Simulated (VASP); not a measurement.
# YN in VASP: one cell, several levels of theory

What does VASP give for YN built on the rocksalt prototype, under +1.0 % biaxial strain in the (111) plane, free along [111], the cell held fixed? Runs: PBE, r2SCAN. The results are then set beside those of the unnamed code for the same cell.

Program: VASP 6.6.1. PAW datasets, plane waves. (Simulation; spin polarisation is off.)

**1. The structure to begin with**

The cell comes from an earlier relaxation with r2SCAN in another program, then strained, with the atoms relaxed again.

The symmetry is R-3m (No. 166, trigonal); conventional cell a = 3.497 Å, c = 8.441 Å, 14.90 Å³ an atom. Around Y lie 6 N at 2.46 Å; around N lie 6 Y at 2.46 Å.

Structure file:

Space group R-3m:H (No. 166). a = 3.497 Å, b = 3.497 Å, c = 8.441 Å, α = 90.00°, β = 90.00°, γ = 120.00°
```csv
atom,site,symmetry,x,y,z
Y,3a,-3m,0.0000,0.0000,0.0000
N,3b,-3m,0.3333,0.6667,0.1667
```

**2. Single point with PBE**

Input file INCAR:

```
ENCUT = 520.000000
SIGMA = 0.020000
EDIFF = 1.00e-07
GGA = PE
PREC = Accurate
IBRION = -1
ISIF = 2
ISMEAR = -1
NBANDS = 15
NELM = 120
NSW = 0
LASPH = .TRUE.
LCHARG = .FALSE.
LWAVE = .FALSE.
LREAL = .FALSE.
```

Input file KPOINTS:

```
KPOINTS created by Atomic Simulation Environment
0
Gamma
10 10 10
0 0 0
```

Input file KPOINTS_OPT:

```
special points
7
Reciprocal
0.0000000000 0.0000000000 0.0000000000 1
0.5000000000 0.0000000000 0.5000000000 1
0.6250000000 0.2500000000 0.6250000000 1
0.3750000000 0.3750000000 0.7500000000 1
0.5000000000 0.5000000000 0.5000000000 1
0.5000000000 0.2500000000 0.7500000000 1
0.0000000000 0.5000000000 0.5000000000 1
```

Input file POSCAR:

```
Y  N
 1.0000000000000000
    -0.0238522044000000    2.4486764196999999    2.4486764196999999
     2.4486764196999999   -0.0238522044000000    2.4486764196999999
     2.4486764196999999    2.4486764196999999   -0.0238522044000000
 Y   N
   1   1
Cartesian
  0.0000000000000000  0.0000000000000000  0.0000000000000000
  2.4367503175000000  2.4367503175000000  2.4367503175000000
```

The run uses the recommended PBE PAW datasets (16 valence electrons a neutral cell).

Command:

```console
mpirun -np 1 vasp_std
```

**3. Single point with r2SCAN**

Input file INCAR:

```
ENCUT = 520.000000
SIGMA = 0.010000
EDIFF = 1.00e-07
ALGO = Normal
METAGGA = R2SCAN
PREC = Accurate
IBRION = -1
ISIF = 2
ISMEAR = 0
NBANDS = 15
NELM = 120
NSW = 0
LASPH = .TRUE.
LCHARG = .FALSE.
LWAVE = .FALSE.
LREAL = .FALSE.
```

KPOINTS is that of step 2.

KPOINTS_OPT is that of step 2.

POSCAR is that of step 2.

What does the calculation give? Wanted: for each run, gap; pressure; the unnamed code: gap; the unnamed code: pressure.

As calculated:

| level | gap (eV) | pressure (GPa) | unnamed code: gap (eV) | unnamed code: pressure (GPa) |
| --- | --- | --- | --- | --- |
| PBE | 0.18 | -1.60 | 0.18 | -1.45 |
| r2SCAN | 0.58 | -2.53 | 0.56 | -2.55 |

What this shows: The gap runs from 0.18 eV (PBE) to 0.58 eV (r2SCAN). The pressure is highest with PBE (-1.6 GPa) and lowest with r2SCAN (-2.5 GPa), which orders the cells that they would relax to. The two programs agree on the gap within 0.02 eV, far less than the spread between functionals. The two codes have different PAW datasets and cutoffs.

Wall-clock times with 2 atoms in the input: PBE single point, 64 s; r2SCAN single point, 3.3 min. They ran on one MPI rank of Intel Xeon Platinum 8488C. This isn't a like-for-like benchmark. The hosts were shared with other jobs.
